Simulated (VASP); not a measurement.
# ZnO: gap at finite temperature by random displaced supercells

ZnO, P6_3mc (no. 186), 4 atoms in the cell. LDA, Monte Carlo sampling of harmonic displacements in a supercell; PAW potentials Zn, O (LDA set).

Variation: 12 random structures at 600.0 K; Supercell: 2 × 2 × 2; Temperature of the samples (K): 600; Quantum statistics: yes.

## Input

INCAR.step1:
```
SYSTEM = ZnO
  PREC = Accurate
  ENCUT = 460
  EDIFF = 1E-8
  LREAL = .False.
  LASPH = .True.
  LWAVE = .False.
  LCHARG = .False.
  ALGO = Normal
  NELM = 100
  ISMEAR = 0
  SIGMA = 0.01
  EFERMI = MIDGAP
  GGA = CA
  IBRION = 2
  ISIF = 3
  NSW = 60
  EDIFFG = -0.001
```

INCAR.step2:
```
SYSTEM = ZnO
  PREC = Accurate
  ENCUT = 460
  EDIFF = 1E-6
  LREAL = .False.
  LASPH = .True.
  LWAVE = .False.
  LCHARG = .False.
  ALGO = Normal
  NELM = 100
  ISMEAR = 0
  SIGMA = 0.01
  EFERMI = MIDGAP
  GGA = CA
  IBRION = 6
  NFREE = 2
  POTIM = 0.015
  NSW = 1
  PHON_LMC = .True.
  PHON_NSTRUCT = 12
  TEBEG = 600.0
  PHON_LBOSE = .True.
  KPAR = 4
```

INCAR.step3:
```
SYSTEM = ZnO
  PREC = Normal
  ENCUT = 460
  EDIFF = 1E-6
  LREAL = Auto
  LASPH = .True.
  LWAVE = .False.
  LCHARG = .False.
  ALGO = Normal
  NELM = 100
  ISMEAR = 0
  SIGMA = 0.01
  EFERMI = MIDGAP
  GGA = CA
  NCORE = 2
  NBANDS = 168
```

KPOINTS.step1:
```
k-points
0
Gamma
  11 11 6
```

KPOINTS.step2:
```
Automatic mesh
0
Gamma
  3 3 2
  0 0 0
```

POSCAR.step1:
```
ZnO
1.0
    3.2493080000      0.0000000000      0.0000000000
   -1.6246540000      2.8139832727      0.0000000000
    0.0000000000      0.0000000000      5.2057090000
Zn O
2 2
Direct
    0.6666666667      0.3333333333      0.0000000000
    0.3333333333      0.6666666667      0.5000000000
    0.3333333333      0.6666666667      0.8790100000
    0.6666666667      0.3333333333      0.3790100000
```

POSCAR.step2:
```
Zn O
 1.0000000000000000
     6.3878655600882341    0.0000000000000000    0.0000000000000000
    -3.1939327800441171    5.5320538509581523    0.0000000000000000
     0.0000000000000000    0.0000000000000000   10.3209099203624746
 Zn  O
  16  16
Direct
  0.3333333333500015  0.1666666666499985  0.0001075666630709
  0.3333333333500015  0.1666666666499985  0.5001075666630709
  0.3333333333500014  0.6666666666499984  0.0001075666630709
  0.3333333333500014  0.6666666666499984  0.5001075666630709
  0.8333333333500015  0.1666666666499985  0.0001075666630709
  0.8333333333500015  0.1666666666499985  0.5001075666630709
  0.8333333333500015  0.6666666666499984  0.0001075666630709
  0.8333333333500015  0.6666666666499984  0.5001075666630709
  0.1666666666499985  0.3333333333500015  0.2501075666630709
  0.1666666666499985  0.3333333333500015  0.7501075666630709
  0.1666666666499985  0.8333333333500015  0.2501075666630709
  0.1666666666499985  0.8333333333500015  0.7501075666630709
  0.6666666666499985  0.3333333333500015  0.2501075666630709
  0.6666666666499985  0.3333333333500015  0.7501075666630709
  0.6666666666499985  0.8333333333500015  0.2501075666630709
  0.6666666666499985  0.8333333333500015  0.7501075666630709
  0.1666666666499985  0.3333333333500015  0.4393974333369295
  0.1666666666499985  0.3333333333500015  0.9393974333369296
  0.1666666666499985  0.8333333333500015  0.4393974333369295
  0.1666666666499985  0.8333333333500015  0.9393974333369296
  0.6666666666499985  0.3333333333500015  0.4393974333369295
  0.6666666666499985  0.3333333333500015  0.9393974333369296
  0.6666666666499985  0.8333333333500015  0.4393974333369295
  0.6666666666499985  0.8333333333500015  0.9393974333369296
  0.3333333333500015  0.1666666666499985  0.1893974333369296
  0.3333333333500015  0.1666666666499985  0.6893974333369296
  0.3333333333500014  0.6666666666499984  0.1893974333369296
  0.3333333333500014  0.6666666666499984  0.6893974333369296
  0.8333333333500015  0.1666666666499985  0.1893974333369296
  0.8333333333500015  0.1666666666499985  0.6893974333369296
  0.8333333333500015  0.6666666666499984  0.1893974333369296
  0.8333333333500015  0.6666666666499984  0.6893974333369296
```

Commands (each step's output is kept before the next begins; the step before writes the POSCAR.T files):
```
cat potpaw_LDA.64/Zn/POTCAR potpaw_LDA.64/O/POTCAR > POTCAR
cp INCAR.step1 INCAR
cp KPOINTS.step1 KPOINTS
cp POSCAR.step1 POSCAR
mpirun -np 8 vasp_std > vasp.out
cp CONTCAR POSCAR
cp INCAR.step2 INCAR
cp KPOINTS.step2 KPOINTS
cp POSCAR.step2 POSCAR
mpirun -np 8 vasp_std > vasp.out
cp INCAR.step3 INCAR
mpirun -np 8 vasp_std > vasp.out
cp POSCAR.T=600.10 POSCAR
mpirun -np 8 vasp_std > vasp.out
cp POSCAR.T=600.1 POSCAR
mpirun -np 8 vasp_std > vasp.out
cp POSCAR.T=600.11 POSCAR
mpirun -np 8 vasp_std > vasp.out
cp POSCAR.T=600.12 POSCAR
mpirun -np 8 vasp_std > vasp.out
cp POSCAR.T=600.2 POSCAR
mpirun -np 8 vasp_std > vasp.out
cp POSCAR.T=600.3 POSCAR
mpirun -np 8 vasp_std > vasp.out
cp POSCAR.T=600.4 POSCAR
mpirun -np 8 vasp_std > vasp.out
cp POSCAR.T=600.5 POSCAR
mpirun -np 8 vasp_std > vasp.out
cp POSCAR.T=600.6 POSCAR
mpirun -np 8 vasp_std > vasp.out
cp POSCAR.T=600.7 POSCAR
mpirun -np 8 vasp_std > vasp.out
cp POSCAR.T=600.8 POSCAR
mpirun -np 8 vasp_std > vasp.out
cp POSCAR.T=600.9 POSCAR
mpirun -np 8 vasp_std > vasp.out
```

## Result

- Mean change of the gap (meV): -54
- Standard error (meV): 9

Gap at the supercell's Gamma point:

| sample | averaged edges (eV) | extreme levels (eV) | change (meV) |
|---|---|---|---|
| 1 | 0.757 | 0.736 | -42.3 |
| 2 | 0.684 | 0.681 | -115.3 |
| 3 | 0.738 | 0.735 | -62.0 |
| 4 | 0.801 | 0.790 | 1.7 |
| 5 | 0.723 | 0.708 | -77.3 |
| 6 | 0.772 | 0.765 | -28.0 |
| 7 | 0.752 | 0.751 | -47.8 |
| 8 | 0.732 | 0.729 | -67.9 |
| 9 | 0.771 | 0.755 | -29.0 |
| 10 | 0.719 | 0.703 | -80.4 |
| 11 | 0.744 | 0.731 | -55.4 |
| 12 | 0.758 | 0.738 | -41.7 |

Limits: The shift is that of supercells of 32 atoms and isn't converged in their size; A dozen random samples leave the standard error given; the gap is that between states which the supercell folds onto Gamma, and can miss the true band edges; in this polar crystal the coupling to long waves, often the larger part of the shift, is missing.

VASP 6.6.1 took 1629 s on 8 cores (Intel Xeon Platinum 8488C (Sapphire Rapids)), a shared host.
